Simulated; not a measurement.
The elements of this relaxed trial crystal are hidden behind letters.

```
lattice vectors (Å)
   4.6881    0.0000    0.0000
  -2.3441    4.0600    0.0000
   0.0000    0.0000    7.6844
fractional positions
X 0.3333 0.6667 0.9994
Z 0.6667 0.3333 0.5005
Q 0.3333 0.6667 0.3741
Q 0.6667 0.3333 0.8761
```

All numbers below come from DFT PBE, scalar-relativistic, plane waves, PAW. Plane waves to 420 eV, a 12×12×6 mesh through Γ for the 4-atom cell and 0.10 eV Gaussian smearing; no spin polarisation.

| Item | Value |
| --- | --- |
| Space group | P3m1 (No. 156) |
| Conventional cell | a = 4.688 Å, c = 7.684 Å |
| Volume per atom | 36.57 Å³ |
| Density | 6.45 g/cm³ |
| Formation energy | −0.31 eV/atom |
| Gap on the 12×12×6 mesh of the 4-atom cell | 0 eV (the bands meet within 0.015 eV) |

Energies are uncorrected and count from the elements' standard states at the same level.

Task: X is a d-block element of period 5, Z is a d-block element of period 6 and Q is a p-block element of period 5. Which elements are they?

Result: X = Cd, Z = Hg, Q = Te, so the formula is CdHgTe2. Density times volume gives a mean mass of 6.45 × 36.57/1.6605 = 142.1 u per atom, and this set has 142.1 u. Among the elements that the hints allow, noble gases aside, only these give it. Cd is surrounded by 4 Te at 2.87–2.88 Å; Hg is surrounded by 4 Te at 2.88–2.89 Å; Te on its first site has 3 Hg at 2.88 Å and 1 Cd at 2.88 Å; 1 more site not described.

These runs have no spin–orbit coupling, which can matter for Hg and Te. A structure relaxed within its symmetry needn't be a true minimum.

Wall time of the runs with 4 atoms in the input, where recorded: PBE single point, 7.9 s; PBE cell relaxation, 2.7 min. They ran on one thread of Arm Neoverse V2. Launch command: `dft run input.yaml --threads 1 --pin off --max-ram 3072MiB --backend cpu --events-out ev --progress --plain --runs-dir out`. Each time covers all that its run computed. The hosts were shared with other jobs. The program was a development build.
